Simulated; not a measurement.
Geometry optimisation: input, command and trajectory.

```yaml
crystal:
  lattice:
    - [4.2295098204, 0.0, 0.0]
    - [-2.1147549102, 3.66286295, 0.0]
    - [0.0, 0.0, 7.3890580918]
  atoms:
    - { symbol: "Y", position: [0.3333333333, 0.6666666667, 0.25] }
    - { symbol: "Y", position: [0.6666666667, 0.3333333333, 0.75] }
    - { symbol: Be, position: [0.0, 0.0, 0.25] }
    - { symbol: Be, position: [0.0, 0.0, 0.75] }
    - { symbol: Be, position: [0.3333333333, 0.6666666667, 0.5833] }
    - { symbol: Be, position: [0.6666666667, 0.3333333333, 0.0833] }
    - { symbol: Be, position: [0.3333333333, 0.6666666667, 0.9167] }
    - { symbol: Be, position: [0.6666666667, 0.3333333333, 0.4167] }
basis:
  ecutwfc: 420
kpoints:
  mp_grid: { grid: [6, 6, 4] }
hamiltonian:
  xc: pbe
scf:
  occupations: { method: gaussian, width: 0.1 }
  lower_state_search: "off"
output:
  forces: true
  stress: true
  eigenvalues: true
relax:
  adjacent_minimum: "off"
  f_tol: 0.04
  max_steps: 70
  cell: { stress_tol: 0.4 }
```

```bash
dft run input.yaml --threads 1 --pin off --max-ram 2560MiB --backend cpu --events-out ev --progress --plain --runs-dir out
```

Method: DFT PBE, scalar-relativistic, plane waves, PAW.

Of 6 frames 6 are shown, positions in Å and forces in eV/Å; the SCF threshold varies from step to step. Steps run on the plane waves of an earlier cell, with a Pulay correction in the pressure. The basis is chosen afresh for the last frame, the zero of the energies, and at times for earlier ones too; energy and pressure step there, also at an unchanged geometry.

```xyz
8
Lattice="4.2295 0.0000 0.0000 -2.1148 3.6629 0.0000 0.0000 0.0000 7.3891" Properties=species:S:1:pos:R:3:forces:R:3 pbc="T T T" step=1 free_energy_over_end_meV_per_atom=167.50 pressure_GPa=9.69
Y     0.0000    2.4419    1.8473    0.0000    0.0000    0.0000
Y     2.1148    1.2210    5.5418    0.0000    0.0000    0.0000
Be    0.0000    0.0000    1.8473    0.0000    0.0000    0.0000
Be    0.0000    0.0000    5.5418    0.0000    0.0000    0.0000
Be    0.0000    2.4419    4.3100    0.0000    0.0000    1.5691
Be    2.1148    1.2210    0.6155    0.0000    0.0000    1.5691
Be    0.0000    2.4419    6.7736    0.0000    0.0000   -1.5691
Be    2.1148    1.2210    3.0790    0.0000    0.0000   -1.5691
8
Lattice="4.4361 0.0000 0.0000 -2.2181 3.8418 0.0000 0.0000 0.0000 7.4739" Properties=species:S:1:pos:R:3:forces:R:3 pbc="T T T" step=2 free_energy_over_end_meV_per_atom=8.85 pressure_GPa=1.77
Y     0.0000    2.5612    1.8685    0.0000    0.0000    0.0000
Y     2.2181    1.2806    5.6054    0.0000    0.0000    0.0000
Be    0.0000    0.0000    1.8685    0.0000    0.0000    0.0000
Be    0.0000    0.0000    5.6054    0.0000    0.0000    0.0000
Be    0.0000    2.5612    4.5457    0.0000    0.0000    0.4359
Be    2.2181    1.2806    0.8088    0.0000    0.0000    0.4359
Be    0.0000    2.5612    6.6651    0.0000    0.0000   -0.4359
Be    2.2181    1.2806    2.9282    0.0000    0.0000   -0.4359
8
Lattice="4.5050 0.0000 0.0000 -2.2525 3.9014 0.0000 0.0000 0.0000 7.4335" Properties=species:S:1:pos:R:3:forces:R:3 pbc="T T T" step=3 free_energy_over_end_meV_per_atom=6.19 pressure_GPa=0.93
Y     0.0000    2.6010    1.8584    0.0000    0.0000    0.0000
Y     2.2525    1.3005    5.5751    0.0000    0.0000    0.0000
Be    0.0000    0.0000    1.8584    0.0000    0.0000    0.0000
Be    0.0000    0.0000    5.5751    0.0000    0.0000    0.0000
Be    0.0000    2.6010    4.5949    0.0000    0.0000   -0.5026
Be    2.2525    1.3005    0.8782    0.0000    0.0000   -0.5026
Be    0.0000    2.6010    6.5553    0.0000    0.0000    0.5026
Be    2.2525    1.3005    2.8386    0.0000    0.0000    0.5026
8
Lattice="4.4967 0.0000 0.0000 -2.2484 3.8943 0.0000 0.0000 0.0000 7.5762" Properties=species:S:1:pos:R:3:forces:R:3 pbc="T T T" step=4 free_energy_over_end_meV_per_atom=0.50 pressure_GPa=-0.22
Y     0.0000    2.5962    1.8941    0.0000    0.0000    0.0000
Y     2.2484    1.2981    5.6822    0.0000    0.0000    0.0000
Be    0.0000    0.0000    1.8941    0.0000    0.0000    0.0000
Be    0.0000    0.0000    5.6822    0.0000    0.0000    0.0000
Be    0.0000    2.5962    4.6549    0.0000    0.0000    0.0177
Be    2.2484    1.2981    0.8668    0.0000    0.0000    0.0177
Be    0.0000    2.5962    6.7094    0.0000    0.0000   -0.0177
Be    2.2484    1.2981    2.9213    0.0000    0.0000   -0.0177
8
Lattice="4.4970 0.0000 0.0000 -2.2485 3.8945 0.0000 0.0000 0.0000 7.5464" Properties=species:S:1:pos:R:3:forces:R:3 pbc="T T T" step=5 free_energy_over_end_meV_per_atom=0.36 pressure_GPa=-0.04
Y     0.0000    2.5964    1.8866    0.0000    0.0000    0.0000
Y     2.2485    1.2982    5.6598    0.0000    0.0000    0.0000
Be    0.0000    0.0000    1.8866    0.0000    0.0000    0.0000
Be    0.0000    0.0000    5.6598    0.0000    0.0000    0.0000
Be    0.0000    2.5964    4.6360    0.0000    0.0000    0.0037
Be    2.2485    1.2982    0.8628    0.0000    0.0000    0.0037
Be    0.0000    2.5964    6.6836    0.0000    0.0000   -0.0037
Be    2.2485    1.2982    2.9104    0.0000    0.0000   -0.0037
8
Lattice="4.4970 0.0000 0.0000 -2.2485 3.8945 0.0000 0.0000 0.0000 7.5464" Properties=species:S:1:pos:R:3:forces:R:3 pbc="T T T" step=6 free_energy_over_end_meV_per_atom=0.00 pressure_GPa=-0.02
Y     0.0000    2.5964    1.8866    0.0000    0.0000    0.0000
Y     2.2485    1.2982    5.6598    0.0000    0.0000    0.0000
Be    0.0000    0.0000    1.8866    0.0000    0.0000    0.0000
Be    0.0000    0.0000    5.6598    0.0000    0.0000    0.0000
Be    0.0000    2.5964    4.6360    0.0000    0.0000    0.0032
Be    2.2485    1.2982    0.8628    0.0000    0.0000    0.0032
Be    0.0000    2.5964    6.6836    0.0000    0.0000   -0.0032
Be    2.2485    1.2982    2.9104    0.0000    0.0000   -0.0032
```

The start puts this composition into another compound's structure type, which needn't suit it. At the end the space group is P6_3/mmc (tolerance 0.05 Å).

Time: 21 s on 1 thread of Arm Neoverse V2, on a shared host, peak memory 0.39 GiB.

The k mesh is coarse.